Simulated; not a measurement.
# Relaxing LuN in the zincblende type

First guess:

```yaml
crystal:
  lattice:
    - [0.00000, 2.54722, 2.54722]
    - [2.54722, 0.00000, 2.54722]
    - [2.54722, 2.54722, 0.00000]
  atoms:
    - { symbol: Lu, position: [0.00000, 0.00000, 0.00000] }
    - { symbol: N, position: [0.25000, 0.25000, 0.25000] }
```

All numbers below come from DFT, PBE, PAW with the program's default frozen-core files, scalar-relativistic.

Cell and atoms relax within the symmetry of the start on a 12×12×12 k mesh with 0.05 eV Fermi–Dirac smearing.

The start is built from a prototype, known or not as a phase of this compound; the cutoff is 420 eV.

No spin–orbit coupling, which matters for the heavy atoms here.

(1) What is the pressure of the first guess?

(2) What does it relax to?

(3) How much energy does the relaxation release?

Results:

(1) 2.95 GPa.

(2) a = 5.134 Å, b = 5.134 Å, c = 5.134 Å, α = 90.00°, β = 90.00°, γ = 90.00° (conventional cell), 16.91 Å³ per atom:
```xyz
2
Lattice="0.0000 2.5668 2.5668 2.5668 0.0000 2.5668 2.5668 2.5668 0.0000" Properties=species:S:1:pos:R:3 pbc="T T T"
Lu    0.0000    0.0000    0.0000
N     1.2834    1.2834    1.2834
```

(3) 4 meV/atom.

The run behind this (2 atoms in its input) took 32 s of wall time on one thread of Arm Neoverse V1, with a peak memory of 0.36 GiB. The command was `dft run input.yaml --threads 1 --pin off --max-ram 2048MiB --backend cpu --events-out ev --progress --plain --runs-dir out`. The host was shared, and the program was a development build.
